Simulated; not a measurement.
# Deforming CdO

```
Cd O
1.0
     2.93253    0.00000    0.00000
     0.00000    2.93253    0.00000
     0.00000    0.00000    2.93253
Cd O
1 1
Direct
  0.00000 0.00000 0.00000
  0.50000 0.50000 0.50000
```

Atom numbers follow the list: Cd1, O2.

The cell was built from the CsCl type and relaxed in the same program, and has space group Pm-3m; it needn't be a known or the stable phase.

Level of theory: DFT, PBE, all-electron LAPW, scalar-relativistic.

The runs use a Γ-centred 13×13×13 k mesh, Fermi–Dirac smearing of 0.03 eV, basis error target 0.25 meV/atom, no spin polarisation.

The unchanged cell is at -0.03 GPa.

In a metal, stresses and small energies carry noise from the k mesh.

x, y and z are the Cartesian axes of the cell as listed; fractional coordinates follow a strain, and an engineering shear is twice the off-diagonal strain component.

Task: One change gave: energy change +1 meV/atom; stress change (xx, yy, zz, yz, xz, xy) 1.24, 1.24, -2.43, 0.00, 0.00, 0.00 GPa, compression positive. Which change was it?
A. atom 2 (O) moved by (0.0500, 0.0000, 0.0000) Å
B. z strained by +1 % at fixed volume
C. equal xy, yz and zx engineering shear strains of -3 %

Result: B. For equal xy, yz and zx engineering shear strains of -3 %: energy change -3 meV/atom; stress change (xx, yy, zz, yz, xz, xy) 0.26, 0.26, 0.26, -0.73, -0.73, -0.73 GPa, compression positive. For atom 2 (O) moved by (0.0500, 0.0000, 0.0000) Å: energy change under 1 meV/atom; stress change (xx, yy, zz, yz, xz, xy) 0.12, 0.11, 0.11, 0.00, 0.00, 0.00 GPa, compression positive; change of the force on O2 (-0.019, 0.000, 0.000) eV/Å.

Cost: 4 timed runs behind this (inputs of 2 atoms) needed 24 to 68 s of wall time each, on one thread of Arm Neoverse V1 or Arm Neoverse V2. Launch command: `dft run input.yaml --threads 1 --pin off --max-ram 2048MiB --backend cpu --events-out ev --progress --plain --runs-dir out`. The hosts were shared, and the program was a development build.
